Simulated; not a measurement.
## Surface bands of Si(111)-(1x1)-F, top site, H below

Wanted: the surface levels of Si(111)-(1x1)-F, top site, H below, and its levels against the vacuum.

Calculated with an electronic-structure code; plane-wave DFT, PBE, built-in PAW.

### Step 1. The starting structure

The cell holds 12 atoms: 1 H, 10 Si and 1 F. Cell: a = 3.840 Å, b = 3.840 Å, c = 34.504 Å, α = 90.0°, β = 90.0°, γ = 120.0°. Vacuum lies along c.

### Step 2. Relaxation

The structure is relaxed first, because levels and dipoles at a surface follow the positions of the outer atoms.

Input file input.yaml:

```yaml
crystal:
  lattice:
    - [3.83958982, 0.0, 0.0]
    - [-1.91979491, 3.32518233, 0.0]
    - [0.0, 0.0, 34.5038008372]
  atoms:
    - { symbol: H, position: [0.0, 0.0, 0.2608408286] }
    - { symbol: Si, position: [0.0, 0.0, 0.3043143] }
    - { symbol: Si, position: [0.66666667, 0.33333333, 0.3270292755] }
    - { symbol: Si, position: [0.66666667, 0.33333333, 0.395174202] }
    - { symbol: Si, position: [0.33333333, 0.66666667, 0.4178891775] }
    - { symbol: Si, position: [0.33333333, 0.66666667, 0.486034104] }
    - { symbol: Si, position: [0.0, 0.0, 0.5087490795] }
    - { symbol: Si, position: [0.0, 0.0, 0.5768940059] }
    - { symbol: Si, position: [0.66666667, 0.33333333, 0.5996089814] }
    - { symbol: Si, position: [0.66666667, 0.33333333, 0.6677539079] }
    - { symbol: Si, position: [0.33333333, 0.66666667, 0.6904688834] }
    - { symbol: F, position: [0.33333333, 0.66666667, 0.7391591714] }
kpoints:
  mp_grid: { grid: [12, 12, 1] }
hamiltonian:
  xc: pbe
scf:
  occupations: { method: fermi_dirac, width: 0.1 }
  convergence: { dr2_threshold: 1.0e-08 }
efield:
  axis: 3
  dipole_correction: true
  ramp_position: 0.97
  ramp_width: 0.06
relax:
  f_tol: 0.01
  max_steps: 60
  constraints: [{ sites: [1, 2, 3, 4] }]
output:
  write_potential: true
  write_density: true
  volumetric_format: npy
```

The run is started by

```bash
$ dft run input.yaml --threads 2 --pin off --max-ram 3072MiB --backend cpu --events-out ev --progress --plain --runs-dir out
```

Numbers of over 12 decimals in the logs are rounded to 6 here.

Output:

```text
Engine: dft, aarch64-unknown-linux-gnu
Pseudopotentials: kind: paw
Pseudopotential: H, paw, valence charge 1, recommended cutoff 420 eV (normal), H.paw
Pseudopotential: Si, paw, valence charge 4, recommended cutoff 420 eV (normal), Si.paw
Pseudopotential: F, paw, valence charge 7, recommended cutoff 420 eV (normal), F.paw
Functional definition: PBE
  parameter kappa = 0.804
  parameter beta = 0.066725
  exchange = pbe_x(kappa = kappa, mu = beta*pi^2/3)
  correlation = pbe_c(beta = beta)
Crystal: 12 atoms, lattice volume = 440.522 Å³
Basis set: ecut = 420 eV, 8563 PW (Γ), exchange–correlation on 54×54×480 points (8 copies of the dense FFT grid, shifted against one another)
Bands: 36, of which v1, the nominal top of the filled ones, is band 24 counted from 1 (23 counted from 0)
Symmetry: 6 space group operations
Space group: P3m1 (ITA 156), of the structure as read, at distance tolerance 7.6e-5 Å
k-points: 19 of 144 (time reversal used)
Non-local potential: H, projectors of the file, l = 0: 2, l = 1: 1
Non-local potential: Si, projectors of the file, l = 0: 2, l = 1: 2, l = 2: 2
Non-local potential: F, projectors of the file, l = 0: 2, l = 1: 2, l = 2: 1
PAW form: soft (Blöchl's): semilocal exchange-correlation on the pseudo side does not see the compensation charge
PAW one-centre angular grid: H, 110 points (default); XC on 64 Gauss nodes
PAW one-centre angular grid: Si, 110 points (default); XC on 64 Gauss nodes
PAW one-centre angular grid: F, 110 points (default); XC on 64 Gauss nodes
Initial density: superposition of atomic densities (neutral atoms: chi_scale 0, normalization atom), corrected by the library's trained network
Initial wavefunctions: pseudopotential atomic-orbital guess
Functional: x = pbe(κ = 0.804, μ = 0.219515), c = pbe(β = 0.066725)
SCF iter   1: F=—  HF=-7182.890277 eV  |F-HF|=—  |Δ(HF+E_count)|=         —  Δρ=1.58e-3  dr2=9.89e-2  ethr=1.77e-3  p=-0.178 e·Å  D=-7.29e-2 V/Å  ΔV_dip=2.52 eV  dr2_dipole=9.35e-3  V_vac-E_F(+/−)=6.28/3.76 eV  ⟨swp⟩=10.7  Hψ=4591  notcnv=0  defer=1
efield: sawtooth ramp at fractional position 0.9700 (set: `efield.ramp_position`, or a place that a band, a saddle search or an elastic batch's reference lends), width 0.0600; the density the first Hamiltonian is built on has a dipole p = -0.178 e·Å; the dipole correction subtracts the counter field D = -7.29e-2 V/Å, which shifts the + side's vacuum level by +2.52 eV against the − side's; the planar-averaged density in the ramp window peaks in size at 4.7e-6 e/Å³
preconditioner: auto → Resta (q_TF=auto, 1.886 Å⁻¹)  ε∞=3.1  [insulator: Δε(μ)=0.761 eV  Ē_g=8.187 eV  σ=0.100 eV  W_gap=0.95  n_scr=20 (ndim 8)  ℏωp=12.0 eV  f_vac=0.474  D(μ)=0.04/eV (n_scr^D=0)  ε∞_Penn≈3.1  vacuum switching on, ρ_ref=4.9e-3 e/Å³]
SCF iter   2: F=—  HF=-7182.880565 eV  |F-HF|=—  |Δ(HF+E_count)|=   9.71e-3  Δρ=8.55e-4  dr2=1.77e-2  ethr=2.06e-4  p=-0.149 e·Å  D=-6.10e-2 V/Å  ΔV_dip=2.11 eV  dr2_dipole=5.09e-3  V_vac-E_F(+/−)=6.47/4.36 eV  ⟨swp⟩=2.8  Hψ=1018  notcnv=0  defer=20
SCF iter   3: F=—  HF=-7182.879201 eV  |F-HF|=—  |Δ(HF+E_count)|=   1.36e-3  Δρ=4.46e-4  dr2=2.66e-3  ethr=3.69e-5  p=-0.169 e·Å  D=-6.93e-2 V/Å  ΔV_dip=2.39 eV  dr2_dipole=4.56e-4  V_vac-E_F(+/−)=6.55/4.16 eV  ⟨swp⟩=2.0  Hψ=774  notcnv=0  defer=20
SCF iter   4: F=—  HF=-7182.879737 eV  |F-HF|=—  |Δ(HF+E_count)|=   5.36e-4  Δρ=2.21e-4  dr2=1.13e-3  ethr=5.54e-6  p=-0.165 e·Å  D=-6.79e-2 V/Å  ΔV_dip=2.34 eV  dr2_dipole=3.13e-4  V_vac-E_F(+/−)=6.59/4.24 eV  ⟨swp⟩=2.4  Hψ=1099  notcnv=0  defer=20
SCF iter   5: F=—  HF=-7182.879886 eV  |F-HF|=—  |Δ(HF+E_count)|=   1.49e-4  Δρ=9.65e-5  dr2=1.48e-4  ethr=2.36e-6  p=-0.171 e·Å  D=-7.03e-2 V/Å  ΔV_dip=2.43 eV  dr2_dipole=1.22e-5  V_vac-E_F(+/−)=6.67/4.24 eV  ⟨swp⟩=1.7  Hψ=797  notcnv=0  defer=18
SCF iter   6: F=—  HF=-7182.879907 eV  |F-HF|=—  |Δ(HF+E_count)|=   2.10e-5  Δρ=4.15e-5  dr2=1.28e-5  ethr=3.08e-7  p=-0.172 e·Å  D=-7.05e-2 V/Å  ΔV_dip=2.43 eV  dr2_dipole=6.02e-7  V_vac-E_F(+/−)=6.69/4.26 eV  ⟨swp⟩=2.4  Hψ=1073  notcnv=0  defer=17
SCF iter   7: F=—  HF=-7182.880012 eV  |F-HF|=—  |Δ(HF+E_count)|=   1.05e-4  Δρ=1.79e-5  dr2=2.25e-6  ethr=2.68e-8  p=-0.172 e·Å  D=-7.07e-2 V/Å  ΔV_dip=2.44 eV  dr2_dipole=6.05e-9  V_vac-E_F(+/−)=6.70/4.26 eV  ⟨swp⟩=2.1  Hψ=1084  notcnv=0  defer=17
SCF iter   8: F=—  HF=-7182.880048 eV  |F-HF|=—  |Δ(HF+E_count)|=   3.61e-5  Δρ=4.53e-6  dr2=1.24e-7  ethr=4.69e-9  p=-0.172 e·Å  D=-7.08e-2 V/Å  ΔV_dip=2.44 eV  dr2_dipole=6.68e-9  V_vac-E_F(+/−)=6.70/4.26 eV  ⟨swp⟩=2.1  Hψ=1024  notcnv=0  defer=18
SCF iter   9: F=—  HF=-7182.880048 eV  |F-HF|=—  |Δ(HF+E_count)|=   5.96e-8  Δρ=2.50e-6  dr2=2.34e-8  ethr=2.58e-10  p=-0.172 e·Å  D=-7.08e-2 V/Å  ΔV_dip=2.44 eV  dr2_dipole=4.84e-11  V_vac-E_F(+/−)=6.70/4.26 eV  ⟨swp⟩=2.0  Hψ=1121  notcnv=0  defer=18
SCF iter  10: F=-7182.880048 eV  HF=-7182.880048 eV  |F-HF|=1.21e-9  |Δ(HF+E_count)|=   1.61e-8  Δρ=1.04e-6  dr2=4.19e-9  ethr=2.08e-11  p=-0.172 e·Å  D=-7.08e-2 V/Å  ΔV_dip=2.44 eV  dr2_dipole=4.17e-11  V_vac-E_F(+/−)=6.70/4.26 eV  ⟨swp⟩=10.1  Hψ=4557  notcnv=0
SCF 1 converged in 10 iterations: F = -7182.880048 eV  dr2 = 4.19e-9
  greatest PAW one-centre occupation: 0.932 electrons in one spin orbital (limit 2), on the F atom at site 11 (counted from 0), in its partial waves of l = 0
relax step   1: F+E_penalty+E_count = -7182.88004770 eV  Δ(F+E_penalty+E_count) = +0.000e0 eV  max|allowed force component| = 1.587e0 eV/Å  Δτ_max = 0.0000 Å  (10 SCF iters, accepted)
Initial density: handed on by an earlier stage of this run
Initial wavefunctions: those handed on with the density
iter 1 solved again at ethr=5.29e-5 eV; its pass at ethr=3.10e-3 eV (dr2=2.54e-2 eV) is discarded
SCF iter   1: F=—  HF=-7182.923261 eV  |F-HF|=—  |Δ(HF+E_count)|=         —  Δρ=3.00e-3  dr2=2.64e-2  ethr=5.29e-5  p=-0.172 e·Å  D=-7.08e-2 V/Å  ΔV_dip=2.44 eV  dr2_dipole=3.06e-8  V_vac-E_F(+/−)=6.69/4.24 eV  ⟨swp⟩=2.4  Hψ=2718  notcnv=0  defer=26
efield: sawtooth ramp at fractional position 0.9700 (set: `efield.ramp_position`, or a place that a band, a saddle search or an elastic batch's reference lends), width 0.0600; the density the first Hamiltonian is built on has a dipole p = -0.172 e·Å; the dipole correction subtracts the counter field D = -7.08e-2 V/Å, which shifts the + side's vacuum level by +2.44 eV against the − side's; the planar-averaged density in the ramp window peaks in size at 1.4e-6 e/Å³
[...]
SCF iter   9: F=-7182.937753 eV  HF=-7182.937753 eV  |F-HF|=3.47e-10  |Δ(HF+E_count)|=   1.68e-9  Δρ=6.43e-7  dr2=2.59e-9  ethr=2.08e-11  p=-0.139 e·Å  D=-5.73e-2 V/Å  ΔV_dip=1.98 eV  dr2_dipole=1.98e-11  V_vac-E_F(+/−)=6.22/4.24 eV  ⟨swp⟩=9.4  Hψ=4379  notcnv=0
SCF 3 converged in 9 iterations: F = -7182.937753 eV  dr2 = 2.59e-9
relax step   3: F+E_penalty+E_count = -7182.93775329 eV  Δ(F+E_penalty+E_count) = -1.880e-2 eV  max|allowed force component| = 6.446e-2 eV/Å  Δτ_max = 0.0246 Å  (9 SCF iters, accepted)
SCF iter   1: F=—  HF=-7182.937934 eV  |F-HF|=—  |Δ(HF+E_count)|=         —  Δρ=2.69e-4  dr2=2.15e-4  ethr=1.62e-5  p=-0.139 e·Å  D=-5.73e-2 V/Å  ΔV_dip=1.98 eV  dr2_dipole=1.16e-6  V_vac-E_F(+/−)=6.22/4.24 eV  ⟨swp⟩=2.0  Hψ=1439  notcnv=0  defer=25
efield: sawtooth ramp at fractional position 0.9700 (set: `efield.ramp_position`, or a place that a band, a saddle search or an elastic batch's reference lends), width 0.0600; the density the first Hamiltonian is built on has a dipole p = -0.139 e·Å; the dipole correction subtracts the counter field D = -5.73e-2 V/Å, which shifts the + side's vacuum level by +1.98 eV against the − side's; the planar-averaged density in the ramp window peaks in size at 1.1e-6 e/Å³
preconditioner: auto → Resta (q_TF=auto, 1.886 Å⁻¹)  ε∞=3.1  [insulator: Δε(μ)=0.798 eV  Ē_g=8.248 eV  σ=0.100 eV  W_gap=0.96  n_scr=20 (ndim 8)  ℏωp=12.0 eV  f_vac=0.472  D(μ)=0.04/eV (n_scr^D=0)  ε∞_Penn≈3.1  vacuum switching on, ρ_ref=4.9e-3 e/Å³]
SCF iter   2: F=—  HF=-7182.937908 eV  |F-HF|=—  |Δ(HF+E_count)|=   2.62e-5  Δρ=1.34e-4  dr2=5.06e-5  ethr=4.48e-7  p=-0.139 e·Å  D=-5.71e-2 V/Å  ΔV_dip=1.97 eV  dr2_dipole=3.29e-6  V_vac-E_F(+/−)=6.22/4.24 eV  ⟨swp⟩=2.4  Hψ=1246  notcnv=0  defer=25
SCF iter   3: F=—  HF=-7182.937895 eV  |F-HF|=—  |Δ(HF+E_count)|=   1.26e-5  Δρ=5.76e-5  dr2=4.66e-5  ethr=1.05e-7  p=-0.141 e·Å  D=-5.77e-2 V/Å  ΔV_dip=1.99 eV  dr2_dipole=1.79e-5  V_vac-E_F(+/−)=6.23/4.24 eV  ⟨swp⟩=2.3  Hψ=1028  notcnv=0  defer=25
SCF iter   4: F=—  HF=-7182.937892 eV  |F-HF|=—  |Δ(HF+E_count)|=   3.61e-6  Δρ=1.25e-5  dr2=6.18e-6  ethr=9.70e-8  p=-0.140 e·Å  D=-5.73e-2 V/Å  ΔV_dip=1.98 eV  dr2_dipole=3.08e-6  V_vac-E_F(+/−)=6.22/4.24 eV  ⟨swp⟩=1.5  Hψ=706  notcnv=0  defer=25
SCF iter   5: F=—  HF=-7182.937932 eV  |F-HF|=—  |Δ(HF+E_count)|=   4.07e-5  Δρ=6.54e-6  dr2=4.24e-7  ethr=1.29e-8  p=-0.140 e·Å  D=-5.74e-2 V/Å  ΔV_dip=1.98 eV  dr2_dipole=4.80e-10  V_vac-E_F(+/−)=6.22/4.24 eV  ⟨swp⟩=1.2  Hψ=677  notcnv=0  defer=25
SCF iter   6: F=—  HF=-7182.937932 eV  |F-HF|=—  |Δ(HF+E_count)|=   3.15e-8  Δρ=2.73e-6  dr2=3.70e-8  ethr=8.84e-10  p=-0.140 e·Å  D=-5.74e-2 V/Å  ΔV_dip=1.98 eV  dr2_dipole=2.89e-9  V_vac-E_F(+/−)=6.22/4.24 eV  ⟨swp⟩=2.1  Hψ=1012  notcnv=0  defer=25
SCF iter   7: F=—  HF=-7182.937932 eV  |F-HF|=—  |Δ(HF+E_count)|=   1.17e-8  Δρ=1.70e-6  dr2=1.30e-8  ethr=2.08e-11  p=-0.140 e·Å  D=-5.74e-2 V/Å  ΔV_dip=1.98 eV  dr2_dipole=2.12e-10  V_vac-E_F(+/−)=6.22/4.24 eV  ⟨swp⟩=9.7  Hψ=4460  notcnv=0
SCF iter   8: F=-7182.937932 eV  HF=-7182.937932 eV  |F-HF|=2.48e-10  |Δ(HF+E_count)|=  8.69e-10  Δρ=3.63e-7  dr2=7.74e-10  ethr=2.08e-11  p=-0.140 e·Å  D=-5.74e-2 V/Å  ΔV_dip=1.98 eV  dr2_dipole=2.62e-13  V_vac-E_F(+/−)=6.22/4.24 eV  ⟨swp⟩=9.0  Hψ=4178  notcnv=0
SCF 4 converged in 8 iterations: F = -7182.937932 eV  dr2 = 7.74e-10
relax step   4: F+E_penalty+E_count = -7182.93793227 eV  Δ(F+E_penalty+E_count) = -1.790e-4 eV  max|allowed force component| = 1.567e-3 eV/Å  Δτ_max = 0.0079 Å  (8 SCF iters, accepted)
NSCF: frozen V_eff on 19 k-points
the band table was solved once a step of the walk had ended and its energy, with any forces and stress, was formed, with the checks that follow a solve (3912 applications of the Hamiltonian). They found nothing against the state; the energy, forces and stress were not computed again (output.eigenvalues in the input reference)
WARN: The output density's exchange-correlation potential varies sharply where the density is thin. Do not read a vacuum level from v_tot or v_xc, or from such a field of the output density. On a cell that repeats whose density bears no net charge and no dipole along the vacuum's axis use v_es (v_loc + v_h of the components); under efield.dipole_correction with no amplitude use v_es + v_field, which holds any externa [...]
SCF converged after 8 iterations
Free energy (F): -7182.937932 eV
Harris-Foulkes:  -7182.937932 eV  (|F-HF|=2.48e-10)
Internal energy: -7182.935800 eV  (E = F + TS)
E sigma→0 (E₀):  -7182.936866 eV
Entropy (-TS):   -0.002132 eV (-0.178 meV/atom)
Fermi energy:    0.396948 eV
Dipole field:    D = -0.057446 V/Å  (p = -0.139851 e·Å, saw-weighted, corrected)
Work function:   Φ+ = 6.2243 eV   Φ− = 4.2421 eV
Levels:          The Fermi level and band energies are counted from a zero that moves with the ramp; work functions are not
--- Per-component energies (eV) ---
  E_band       = -282.767584
  E_kinetic    = 623.953036
  E_local      = -22374.507451  (includes V_loc(G=0)·N_el)
  E_nonlocal   = 334.003089
  E_hartree    = 10901.446760
  E_xc         = -639.901692
  E_vxc        = -580.209644  (∫ρ·V_xc dr)
  E_paw        = -5329.037414  (= ΣΔE_a)
  E_vpaw       = -91.621006  (= ΣTr[D̂ρ^β])
  E_aug_tail   = 0.000907  (compensation charges beyond the density's cutoff)
  E_efield     = 0.004017  (sawtooth field / dipole correction)
  E_vefield    = 2.719667  (∫n·V_field dr)
  E_ewald      = 9301.102947
  E_smearing   = -0.002132  (= −TS)
  E_closure    = -0.000000  (closes the sum)
  Σ components = -7182.937932   (vs F -7182.937932, Δ=0.00e0)
--- Forces (eV/Å), atoms counted from 1 ---
  atom   1  H     -0.00000000     0.00000000     0.00020895
  atom   2  Si     0.00000000    -0.00000000     0.06896299
  atom   3  Si     0.00000000     0.00000000    -0.18326881
  atom   4  Si     0.00000000    -0.00000000    -0.02357741
  atom   5  Si     0.00000000     0.00000000     0.14005037
  atom   6  Si     0.00000000    -0.00000000     0.00010496
  atom   7  Si     0.00000000     0.00000000    -0.00016163
  atom   8  Si     0.00000000    -0.00000000    -0.00082739
  atom   9  Si     0.00000000     0.00000000     0.00001904
  atom  10  Si     0.00000000    -0.00000000    -0.00156697
  atom  11  Si     0.00000000     0.00000000     0.00073247
  atom  12  F     -0.00000000     0.00000000    -0.00072232
  max |Σ_I F_I| component: 4.57e-5 eV/Å
--- Band table (eV; the first three rows and the last of 19) ---
  k-point 0: bands = [... 20 lower, -0.2099, -0.2099, 0.0418, 0.0418, 1.6119, 1.7163, 1.9546, 2.2834, ... 8 higher]
  k-point 1: bands = [... 20 lower, -0.6796, -0.5131, -0.3246, -0.0618, 1.9609, 2.1754, 2.3650, 2.4418, ... 8 higher]
  k-point 2: bands = [... 20 lower, -1.0195, -0.9316, -0.6226, -0.3360, 1.7946, 2.0334, 2.2418, 2.6473, ... 8 higher]
  k-point 18: bands = [... 20 lower, -2.4906, -2.3869, -2.2746, -2.0179, 1.7981, 2.0516, 2.1661, 2.7810, ... 8 higher]
--- Relaxed structure (4 steps of the walk, 4 accepted, 0 SCFs on fresh bases) ---
  F+E_penalty+E_count = -7182.93793227 eV   max|allowed force component| = 1.567e-3 eV/Å
  atoms:
    - { symbol: H, position: [-1.6942330002874895e-19, 0, 0.260715] }
    - { symbol: Si, position: [0.0, 0.0, 0.3043143] }
    - { symbol: Si, position: [0.666667, 0.333333, 0.3270292755] }
    - { symbol: Si, position: [0.666667, 0.333333, 0.395174202] }
    - { symbol: Si, position: [0.333333, 0.666667, 0.4178891775] }
    - { symbol: Si, position: [0.333333, 0.666667, 0.486518] }
    - { symbol: Si, position: [1.3040983019850357e-18, 3.7259951485286716e-19, 0.509719] }
    - { symbol: Si, position: [1.8831570711909403e-18, 5.380448774831251e-19, 0.578295] }
    - { symbol: Si, position: [0.666667, 0.333333, 0.601478] }
    - { symbol: Si, position: [0.666667, 0.333333, 0.670124] }
    - { symbol: Si, position: [0.333333, 0.666667, 0.692409] }
    - { symbol: F, position: [0.333333, 0.666667, 0.739363] }
```

It took 77 s on 2 threads of Arm Neoverse V1, shared host; peak memory 0.68 GiB.

Step by step:

```csv
step,energy less that of the first step (eV),largest force component (eV/Å)
1,0.0000,1.5868
2,-0.0389,1.0423
3,-0.0577,0.0645
4,-0.0579,0.0016
```

Forces are held to the 6 operations that the run works with; a distortion that breaks them can't arise in this run.

The atoms that moved most (Å):

```csv
atom,dx,dy,dz,length
Si10,0.000,0.000,0.082,0.082
Si11,0.000,0.000,0.067,0.067
Si9,0.000,0.000,0.064,0.064
Si8,0.000,0.000,0.048,0.048
Si7,0.000,0.000,0.033,0.033
Si6,0.000,0.000,0.017,0.017
F12,0.000,0.000,0.007,0.007
```

This step gave:

```yaml
energy_at_zero_smearing: -7182.9369 eV
dipole_along_the_normal: -0.1399 e·Å
step_between_the_vacuum_levels: 1.982 eV
```

The relaxation took 4 steps and lowered the energy by 0.058 eV; the largest force on the free atoms ends at 0.0016 eV/Å.

The gap is 0.80 eV.

(Part 1 of 2 ends here.)

[Logs are printed without paths, hosts, clocks, repeated set-up lines and the standing remarks that a program may print on its own settings, such as how far it seeks lower states.]

[Hosts, paths, dates, database ids (printed as entryN), source tags and the programs' standing remarks are cut or masked in the printed files.]

[Maps of the electrostatic potential energy from the program leave out the sawtooth potential of an applied field or a dipole correction, so their vacuum need not be flat; planar profiles and work functions include it.]
